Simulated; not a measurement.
Computed properties of ScAlN2 (ordering on wurtzite)

All numbers come from an electronic-structure code. Simulation only: spin-unpolarised, and no claim that this is the phase found in nature.

Structure: an ordered 8-atom cell of ScAlN2 on the wurtzite lattice (Pmc2_1), at its r2SCAN minimum. It is orthorhombic, Pmc2_1 (No. 26); conventional cell a = 3.323 Å, b = 5.904 Å, c = 4.951 Å, 12.14 Å³ an atom. Al has 4 N at 1.87–1.95 Å; Sc has 4 N at 2.05–2.16 Å; N has 2 Al at 1.87–1.88 Å and 2 Sc at 2.05 Å; N has 2 Al at 1.95 Å and 2 Sc at 2.14–2.16 Å.

```yaml
crystal:
  lattice:
    - [3.32294, 0.00000, 0.00000]
    - [0.00000, 5.90397, 0.00000]
    - [0.00000, 0.00000, 4.95084]
  atoms:
    - { symbol: Al, position: [0.00000, 0.34028, 0.00713] }
    - { symbol: Sc, position: [0.50000, 0.82454, 0.02577] }
    - { symbol: Sc, position: [0.50000, 0.17546, 0.52577] }
    - { symbol: Al, position: [0.00000, 0.65972, 0.50713] }
    - { symbol: N, position: [0.00000, 0.35933, 0.62716] }
    - { symbol: N, position: [0.50000, 0.81685, 0.58994] }
    - { symbol: N, position: [0.50000, 0.18315, 0.08994] }
    - { symbol: N, position: [0.00000, 0.64067, 0.12716] }
```

Relaxed lattice by functional, symmetry kept:

| functional | k mesh | a (Å) | b (Å) | c (Å) | volume (Å³/atom) |
| --- | --- | --- | --- | --- | --- |
| PBE | 8×4×4 | 3.337 | 5.921 | 5.007 | 12.37 |
| r2SCAN | 8×4×6 | 3.323 | 5.904 | 4.951 | 12.14 |

Band edges at fixed r2SCAN geometry:
```csv
level,k mesh,gap (eV),kind,edges,least direct gap (eV),rough cost
PBE,8×4×6,2.97,direct,S,2.97,24 core-seconds
r2SCAN,8×4×6,3.42,direct,S,3.42,30 core-seconds
HSE06,4×4×4,4.23,indirect,S → Γ,4.27,5 core-minutes
PBE0,4×4×4,4.95,indirect,S → Γ,5.01,4 core-minutes
```
PBE: smearing of 0.02 eV; the others have fixed occupations.
Wave cutoffs: 420 eV, 500 eV (r2SCAN).
Costs come from shared machines and give only the order; PBE's includes the band path. The runs had 4 threads of Intel(R) Xeon(R) Platinum 8488C (Sapphire Rapids) (shared host).

The HSE06 gap is indirect, 4.23 eV (S to Γ), below the direct gap of 4.27 eV at S.

r2SCAN covers 36 % of the step from PBE to HSE06, while HSE06 needs about 9 times r2SCAN's cost (on a coarser mesh). The levels disagree on the kind of gap: direct with PBE, r2SCAN; indirect with HSE06, PBE0.

r2SCAN (ground state on 6×4×4): ε∞: 5.37, 5.19 and 5.57 along x, y and z. Born charges, averaged over directions: Al +2.74, Sc +3.09, N -2.96 to -2.87 e.

The meshes of the hybrids are coarse, so their gaps aren't converged to the digits shown.
